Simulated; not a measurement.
# WSe2: the cell at several levels of theory

How does the equilibrium cell of a WSe2 bilayer, stacking AB depend on the functional? It is relaxed with PBE-D3(BJ), r2SCAN+rVV10 and PBE-D4. This is a trial cell built on a prototype, not taken from a measured structure, and it needn't be the compound's ground state.

Code: an electronic-structure code. PAW datasets, plane waves, zero pressure. Note: simulated data, non-magnetic, for a generated structure that need not be the stable one.

### 1 The system as given

In-plane lattice: a = 3.809 Å, b = 3.809 Å, γ = 120.0°; thickness between the outer nuclei 10.51 Å. Around W lie 6 Se at 2.88 Å; around Se lie 3 W at 2.88 Å.

Structure file:

```xyz
6
Lattice="3.8089 0.0000 0.0000 -1.9044 3.2986 0.0000 0.0000 0.0000 28.0000" Properties=species:S:1:pos:R:3 pbc="T T F"
W     0.0000    2.1990   10.6056
Se    1.9044    1.0995   12.4650
Se    1.9044    1.0995    8.7461
W     1.9044    1.0995   17.3944
Se    0.0000    0.0000   19.2539
Se    0.0000    0.0000   15.5350
```
Two periodic directions, a and b.

### 2 Relaxing with PBE-D3(BJ)

File input.yaml:

```yaml
crystal:
  lattice:
    - [3.80886081, 0.0, 0.0]
    - [-1.904430405, 3.2985702209, 0.0]
    - [0.0, 0.0, 28.0]
  atoms:
    - { symbol: W, position: [0.3333333333, 0.6666666667, 0.3787698621] }
    - { symbol: Se, position: [0.6666666667, 0.3333333333, 0.4451785714] }
    - { symbol: Se, position: [0.6666666667, 0.3333333333, 0.3123611529] }
    - { symbol: W, position: [0.6666666667, 0.3333333333, 0.6212301379] }
    - { symbol: Se, position: [0.0, 0.0, 0.6876388471] }
    - { symbol: Se, position: [0.0, 0.0, 0.5548214286] }
  periodic: [true, true, false]
kpoints:
  mp_grid: { grid: [12, 12, 1] }
hamiltonian:
  xc: pbe
  dispersion: d3bj
scf:
  occupations: { method: fermi_dirac, width: 0.02 }
relax:
  f_tol: 0.005
  cell: {}
```

The log of the run:

```text
Warning: crystal.periodic: the lattice vector that does not repeat stood 0.000° off the slab's normal, 28.000 Å along it as the deck builds it. The run solves the slab on a vector along the normal, 44.816 Å long, with every atom where it was (on the deck's vector they left 17.49 Å outside them, and the widest stretch free of ions among them is 3.07 Å). A fractional position that the run reports is one of the run's cell, which starts as this one, and not of the deck's: it goes into a deck with that cell's vectors. The slab on that cell runs as it stands in a deck that lists each atom with its symbol and moment, types crystal.periodic and leaves out crystal.checkpoint, crystal.saddle_side, crystal.structure_sha256, crystal.space_group, crystal.setting, crystal.reduce_to_primitive, crystal.supercell, crystal.defects and each atom's wyckoff. Where those keys changed the vectors of the plane, lay the indices of each lattice_plane and lattice_line anew on these rows. Along the normal they count this vector already. An outside_sphere can name other atoms there (type this run's as sites). In the order of the run's atom list the slab is: crystal.lattice: [[3.80886081, 0.0, 0.0], [-1.904430405, 3.2985702209, 0.0], [0.0, -0.0, 44.8155508752]]; position: [0.3333333333, 0.6666666667, 0.23664901873757613]; position: [0.6666666667, 0.3333333333, 0.2781400597732666]; position: [0.6666666667, 0.3333333333, 0.1951579777643639]; position: [0.6666666667, 0.3333333333, 0.38813410794925046]; position: [0.0, 0.0, 0.4296251489224627]; position: [0.0, 0.0, 0.3466430669135599];
crystal.periodic: the lattice vector that does not repeat stood 0.000° off the slab's normal, 28.000 Å along it as the deck builds it. The run solves the slab on a vector along the normal, 44.816 Å long, with every atom where it was (on the deck's vector they left 17.49 Å outside them, and the widest stretch free of ions among them is 3.07 Å). A fractional position that the run reports is one of the run's cell, which starts as this one, and not of the deck's: it goes into a deck with that cell's vectors. The slab on that cell runs as it stands in a deck that lists each atom with its symbol and moment, types crystal.periodic and leaves out crystal.checkpoint, crystal.saddle_side, crystal.structure_sha256, crystal.space_group, crystal.setting, crystal.reduce_to_primitive, crystal.supercell, crystal.defects and each atom's wyckoff. Where those keys changed the vectors of the plane, lay the indices of each lattice_plane and lattice_line anew on these rows. Along the normal they count this vector already. An outside_sphere can name other atoms there (type this run's as sites). In the order of the run's atom list the slab is: crystal.lattice: [[3.80886081, 0.0, 0.0], [-1.904430405, 3.2985702209, 0.0], [0.0, -0.0, 44.8155508752]]; position: [0.3333333333, 0.6666666667, 0.23664901873757613]; position: [0.6666666667, 0.3333333333, 0.2781400597732666]; position: [0.6666666667, 0.3333333333, 0.1951579777643639]; position: [0.6666666667, 0.3333333333, 0.38813410794925046]; position: [0.0, 0.0, 0.4296251489224627]; position: [0.0, 0.0, 0.3466430669135599];
Engine: dft, x86_64-unknown-linux-gnu
Pseudopotentials: kind: paw
Pseudopotential: W, paw, valence charge 14, recommended cutoff 420 eV (normal), W.paw
Pseudopotential: Se, paw, valence charge 16, recommended cutoff 420 eV (normal), Se.paw
Functional definition: PBE
  parameter kappa = 0.804
  parameter beta = 0.06672455060314922
  exchange = pbe_x(kappa = kappa, mu = beta*pi^2/3)
  correlation = pbe_c(beta = beta)
Crystal: 6 atoms, lattice volume = 563.053 Å³
Basis set: ecut = 420 eV, 10973 PW (Γ), exchange–correlation on 54×54×600 points (8 copies of the dense FFT grid, shifted against one another)
Bands: 56, of which v1, the nominal top of the filled ones, is band 46 counted from 1 (45 counted from 0)
Symmetry: 6 space group operations
Space group: P3m1 (ITA 156), of the structure as read, at distance tolerance 8.3e-5 Å
k-points: 19 of 144 (time reversal used)
Non-local potential: W, projectors of the file, l = 0: 3, l = 1: 2, l = 2: 2, l = 3: 1
Non-local potential: Se, projectors of the file, l = 0: 2, l = 1: 2, l = 2: 3, l = 3: 1
PAW form: soft (Blöchl's): semilocal exchange-correlation on the pseudo side does not see the compensation charge
PAW one-centre angular grid: W, 590 points (default); XC on 64 Gauss nodes
PAW one-centre angular grid: Se, 590 points (default); XC on 64 Gauss nodes
Initial density: superposition of atomic densities (neutral atoms: chi_scale 0, normalization atom), corrected by the library's trained network
Initial wavefunctions: pseudopotential atomic-orbital guess
Functional: x = pbe(κ = 0.804, μ = 0.2195149727645171), c = pbe(β = 0.06672455060314922)
SCF iter   1: F=—  HF=-42646.033675 eV  |F-HF|=—  |Δ(HF+E_count)|=         —  Δρ=3.09e-3  dr2=1.46e-1  ethr=1.77e-3  ⟨swp⟩=13.8  Hψ=5256  notcnv=0
preconditioner: auto → Resta (q_TF=auto, 2.017 Å⁻¹)  ε∞=3.1  [insulator: Δε(μ)=0.661 eV  Ē_g=6.555 eV  σ=0.020 eV  W_gap=1.00  n_scr=82 (ndim 8)  ℏωp=9.4 eV  f_vac=0.691  D(μ)=0.00/eV (n_scr^D=0)  ε∞_Penn≈3.1  vacuum switching on, ρ_ref=3.1e-3 e/Å³]
SCF iter   2: F=—  HF=-42646.044572 eV  |F-HF|=—  |Δ(HF+E_count)|=   1.09e-2  Δρ=3.69e-3  dr2=2.27e-1  ethr=1.59e-4  ⟨swp⟩=3.7  Hψ=2099  notcnv=0  defer=38
SCF iter   3: F=—  HF=-42646.021743 eV  |F-HF|=—  |Δ(HF+E_count)|=   2.28e-2  Δρ=9.34e-4  dr2=4.18e-3  ethr=1.59e-4  ⟨swp⟩=2.4  Hψ=1497  notcnv=0  defer=38
SCF iter   4: F=—  HF=-42646.025046 eV  |F-HF|=—  |Δ(HF+E_count)|=   3.30e-3  Δρ=2.58e-4  dr2=1.66e-3  ethr=4.54e-6  ⟨swp⟩=3.1  Hψ=2323  notcnv=0  defer=38
SCF iter   5: F=—  HF=-42646.025050 eV  |F-HF|=—  |Δ(HF+E_count)|=   4.49e-6  Δρ=1.57e-4  dr2=3.74e-4  ethr=1.81e-6  ⟨swp⟩=2.4  Hψ=1346  notcnv=0  defer=38
SCF iter   6: F=—  HF=-42646.024602 eV  |F-HF|=—  |Δ(HF+E_count)|=   4.49e-4  Δρ=5.80e-5  dr2=6.34e-5  ethr=4.06e-7  ⟨swp⟩=3.4  Hψ=1919  notcnv=0  defer=38
SCF iter   7: F=—  HF=-42646.024750 eV  |F-HF|=—  |Δ(HF+E_count)|=   1.48e-4  Δρ=5.37e-5  dr2=8.52e-5  ethr=6.89e-8  ⟨swp⟩=2.2  Hψ=1561  notcnv=0  defer=38
SCF iter   8: F=—  HF=-42646.024741 eV  |F-HF|=—  |Δ(HF+E_count)|=   9.10e-6  Δρ=2.59e-5  dr2=6.31e-6  ethr=6.89e-8  ⟨swp⟩=2.5  Hψ=1374  notcnv=0  defer=38
SCF iter   9: F=—  HF=-42646.024740 eV  |F-HF|=—  |Δ(HF+E_count)|=   4.14e-7  Δρ=1.21e-5  dr2=1.27e-6  ethr=6.85e-9  ⟨swp⟩=2.8  Hψ=1414  notcnv=0  defer=38
SCF iter  10: F=-42646.024740 eV  HF=-42646.024740 eV  |F-HF|=1.37e-7  |Δ(HF+E_count)|=   1.84e-7  Δρ=1.96e-6  dr2=5.12e-8  ethr=1.09e-10  ⟨swp⟩=4.9  Hψ=5345  notcnv=0
SCF 1 converged in 10 iterations: F = -42646.024740 eV  dr2 = 5.12e-8
relax step   1: F+E_penalty+E_count = -42646.02474043 eV  Δ(F+E_penalty+E_count) = +0.000e0 eV  max|allowed force component| = 3.311e0 eV/Å  Δτ_max = 0.0000 Å  P = -31.613 N/m  Ω = 563.053 Å³  fix = [c, alpha, beta]  reactions: c +0.000 N/m  (10 SCF iters, dr2 threshold 1.00e-7 eV, accepted)
[... from here on, the SCF cycles and remarks between the steps are left out ...]
relax step   2: F+E_penalty+E_count = -42649.02679261 eV  Δ(F+E_penalty+E_count) = -3.002e0 eV  max|allowed force component| = 1.574e0 eV/Å  Δτ_max = 0.1964 Å  P = -27.952 N/m  Ω = 537.478 Å³  energy of the carried Pulay correction = +6.372e-4 eV  fix = [c, alpha, beta]  reactions: c +0.000 N/m  (10 SCF iters, dr2 threshold 6.00e-7 eV, accepted)
relax step   3: F+E_penalty+E_count = -42650.67484690 eV  Δ(F+E_penalty+E_count) = -1.648e0 eV  max|allowed force component| = 6.836e-1 eV/Å  Δτ_max = 0.1115 Å  P = -15.282 N/m  Ω = 485.162 Å³  energy of the carried Pulay correction = +2.038e-3 eV  fix = [c, alpha, beta]  reactions: c +0.000 N/m  (10 SCF iters, dr2 threshold 6.00e-7 eV, accepted)
relax step   4: F+E_penalty+E_count = -42651.55163399 eV  Δ(F+E_penalty+E_count) = -8.768e-1 eV  max|allowed force component| = 1.263e-1 eV/Å  Δτ_max = 0.1126 Å  P = -5.487 N/m  Ω = 435.815 Å³  energy of the carried Pulay correction = +3.494e-3 eV  fix = [c, alpha, beta]  reactions: c -0.000 N/m  (9 SCF iters, dr2 threshold 6.00e-7 eV, accepted)
relax step   5: F+E_penalty+E_count = -42651.64492881 eV  Δ(F+E_penalty+E_count) = -9.329e-2 eV  max|allowed force component| = 5.867e-2 eV/Å  Δτ_max = 0.1938 Å  P = +1.644 N/m  Ω = 414.812 Å³  energy of the carried Pulay correction = +4.159e-3 eV  fix = [c, alpha, beta]  reactions: c +0.000 N/m  (9 SCF iters, dr2 threshold 6.00e-7 eV, accepted)
relax step   6: F+E_penalty+E_count = -42651.64885987 eV  Δ(F+E_penalty+E_count) = -3.931e-3 eV  max|allowed force component| = 3.247e-2 eV/Å  Δτ_max = 0.0047 Å  P = -0.343 N/m  Ω = 419.398 Å³  energy of the carried Pulay correction = +4.011e-3 eV  fix = [c, alpha, beta]  reactions: c -0.000 N/m  (6 SCF iters, dr2 threshold 6.00e-7 eV, accepted)
relax step   7: F+E_penalty+E_count = -42651.64908906 eV  Δ(F+E_penalty+E_count) = -2.292e-4 eV  max|allowed force component| = 2.384e-3 eV/Å  Δτ_max = 0.0026 Å  P = -0.008 N/m  Ω = 418.768 Å³  energy of the carried Pulay correction = +4.031e-3 eV  fix = [c, alpha, beta]  reactions: c -0.000 N/m  (6 SCF iters, dr2 threshold 6.98e-8 eV, accepted)
relax step   8: F+E_penalty+E_count = -42651.64907385 eV  Δ(F+E_penalty+E_count) = +1.521e-5 eV  max|allowed force component| = 4.298e-3 eV/Å  Δτ_max = 0.0086 Å  P = -0.027 N/m  Ω = 418.759 Å³  energy of the carried Pulay correction = +4.031e-3 eV  fix = [c, alpha, beta]  reactions: c -0.000 N/m  (13 SCF iters, accepted)
relax step   9: F+E_penalty+E_count = -42651.64910289 eV  Δ(F+E_penalty+E_count) = -2.904e-5 eV  max|allowed force component| = 2.696e-4 eV/Å  Δτ_max = 0.0050 Å  P = -0.000 N/m  Ω = 418.724 Å³  energy of the carried Pulay correction = +4.033e-3 eV  fix = [c, alpha, beta]  reactions: c -0.000 N/m  (11 SCF iters, accepted)
relax step  10: F+E_penalty+E_count = -42651.64554226 eV  Δ(F+E_penalty+E_count) = +3.561e-3 eV  max|allowed force component| = 9.677e-4 eV/Å  Δτ_max = 0.0000 Å  P = -0.006 N/m  Ω = 418.724 Å³  fix = [c, alpha, beta]  reactions: c -0.000 N/m  stress off target by 6.18e-3 N/m on what of the cell is left free  SCF on the basis re-selected at this cell (its energy is not comparable with the rows above)  (9 SCF iters)
basis re-selected at this cell: Δ(F+E_penalty+E_count) = +3.561e-3 eV, ΔP = -0.006 N/m vs the last step (what re-selecting the basis moved, of the pressure what is left beyond the Pulay correction that the steps carried, after the strain that the cell walked since its last selection, with what the two solves' SCF thresholds leave and, on support functions, any second-order correction that the steps lacked; it is no measure of the basis error at this ecutwfc). The dense FFT grid was sized anew with the basis: this SCF ran on 24×24×300 points, the steps before it on 27×27×300, so part of this shift can come from that change (see relax.cell in the input reference). This SCF's stress stands 6.18e-3 N/m from its target on what of the cell is left free (relax.cell.stress_2d_tol is 5.00e-2 N/m) and its largest allowed force component is 9.68e-4 eV/Å (relax.f_tol is 5.00e-3 eV/Å): within both
SCF converged after 9 iterations
Free energy (F): -42651.645542 eV
Harris-Foulkes:  -42651.645542 eV  (|F-HF|=4.37e-11)
Internal energy: -42651.645542 eV  (E = F + TS)
E sigma→0 (E₀):  -42651.645542 eV
Fermi energy:    -4.267051 eV
--- Per-component energies (eV) ---
  E_band       = -3312.650239
  E_kinetic    = 1378.843510
  E_local      = -596551.693697  (includes V_loc(G=0)·N_el)
  E_nonlocal   = -2379.776603
  E_hartree    = 297244.606589
  E_xc         = -952.902024
  E_vxc        = -873.332426  (∫ρ·V_xc dr)
  E_paw        = -24771.103619  (= ΣΔE_a)
  E_vpaw       = 624.098079  (= ΣTr[D̂ρ^β])
  E_aug_tail   = -0.002499  (compensation charges beyond the density's cutoff)
  E_ewald      = 283382.800598
  E_disp       = -2.417797  (pairwise vdW)
  E_smearing   = -0.000000  (= −TS)
  E_closure    = 0.000000  (closes the sum)
  Σ components = -42651.645542   (vs F -42651.645542, Δ=0.00e0)
--- Forces (eV/Å), atoms counted from 1 ---
  atom   1  W      0.00000000    -0.00000000    -0.00017185
  atom   2  Se     0.00000000     0.00000000     0.00096767
  atom   3  Se     0.00000000     0.00000000    -0.00078111
  atom   4  W      0.00000000    -0.00000000    -0.00006937
  atom   5  Se     0.00000000     0.00000000     0.00088091
  atom   6  Se     0.00000000     0.00000000    -0.00082615
  max |Σ_I F_I| component: 9.00e-8 eV/Å
--- 2D stress c σ (N/m, compression-positive) ---
       -0.006175       0.000000      -0.000000
        0.000000      -0.006175       0.000000
       -0.000000       0.000000      -0.000000
  P = ½ c Tr σ = -0.0062 N/m
--- Band table (eV; the first three rows and the last of 19) ---
  k-point 0: bands = ["-79.0507", "-78.9844", "-52.6500", "-52.6500", "-52.6342", "-52.6342", "-52.6237", "-52.6237", "-52.6127", "-52.6015", "-52.6015", "-52.5879", "-52.5872", "-52.5872", "-52.5628", "-52.5628", "-52.5590", "-52.5590", "-52.5472", "-52.5302", "-52.5302", "-52.5167", "-43.3417", "-43.2747", "-43.2007", "-43.2007", "-43.1352", "-43.1352", "-19.9982", "-19.8217", "-18.7872", "-18.5311", "-11.6855", "-11.0433", "-7.9381", "-7.4045", "-7.4045", "-7.3406", "-7.3406", "-6.6976", "-6.2767", "-6.2767", "-6.2078", "-6.2078", "-5.6630", "-4.9040", "-2.1531", "-2.1531", "-2.0573", "-2.0573", "-1.9568 (-1.9568°)", "-1.9568 (-1.9568°)", "-1.8664 (-1.8664°)", "-1.8664 (-1.8664°)", "-0.6834", "-0.5562"]
[... 3 lines left out ...]
  ° read free of the cell's end (the report's vacuum.weakly_bound_levels)
--- Relaxed structure (9 steps of the walk, 9 accepted, 1 SCFs on fresh bases) ---
  F+E_penalty+E_count = -42651.64554226 eV   max|allowed force component| = 9.677e-4 eV/Å   (the final SCF, on the basis selected at the relaxed cell)
  cell:  # Å, volume = 418.7241 Å³
    - [3.2846136882353534, -1.8951537478710132e-33, -1.6913128095102445e-128]
    - [-1.6423068441176767, 2.844558895629916, 1.5773413638781154e-128]
    - [-1.990020613563235e-127, 9.940932681146495e-128, 44.8155508752]
  atoms:
    - { symbol: W, position: [0.33333333333333337, 0.6666666666666666, 0.24102353595452963] }
    - { symbol: Se, position: [0.6666666666666665, 0.33333333333333326, 0.2785416558652011] }
    - { symbol: Se, position: [0.6666666666666665, 0.33333333333333326, 0.20342911950709408] }
    - { symbol: W, position: [0.6666666666666665, 0.33333333333333326, 0.3837790777168606] }
    - { symbol: Se, position: [1.747573279275183e-17, -8.635067969181115e-17, 0.4213537012588471] }
    - { symbol: Se, position: [1.747573279275183e-17, -8.635067969181115e-17, 0.34622228975794733] }
```

Wall time 64 s (1 × NVIDIA H100 80GB HBM3 with 2 threads of AMD EPYC 7R13 (Zen 3), shared host); peak host memory 1.4 GiB.

Ionic steps:

| step | energy change (meV/atom) | largest force (eV/Å) | area (Å²/atom) |
| --- | --- | --- | --- |
| 1 | 0.0 | 3.3109 | 2.094 |
| 2 | -500.3 | 1.5742 | 1.999 |
| 3 | -775.0 | 0.6836 | 1.804 |
| 4 | -921.1 | 0.1263 | 1.621 |
| 5 | -936.7 | 0.0587 | 1.543 |
| 6 | -937.4 | 0.0325 | 1.560 |
| 7 | -937.4 | 0.0024 | 1.557 |
| 8 | -937.4 | 0.0043 | 1.557 |
| 9 | -937.4 | 0.0003 | 1.557 |
| 10 | -936.8 | 0.0010 | 1.557 |

The table lists every geometry solved, with passes on a fresh basis, whose energies don't compare exactly with the rows above.

```
                       before  after    change
                a (Å)   3.809  3.285  -13.76 %
       area (Å²/atom)   2.094  1.557  -25.63 %
shortest distance (Å)   2.880  2.534  -11.99 %
        thickness (Å)  10.508  9.766  -0.741 Å
```

(Part 1 of 2 ends here.)
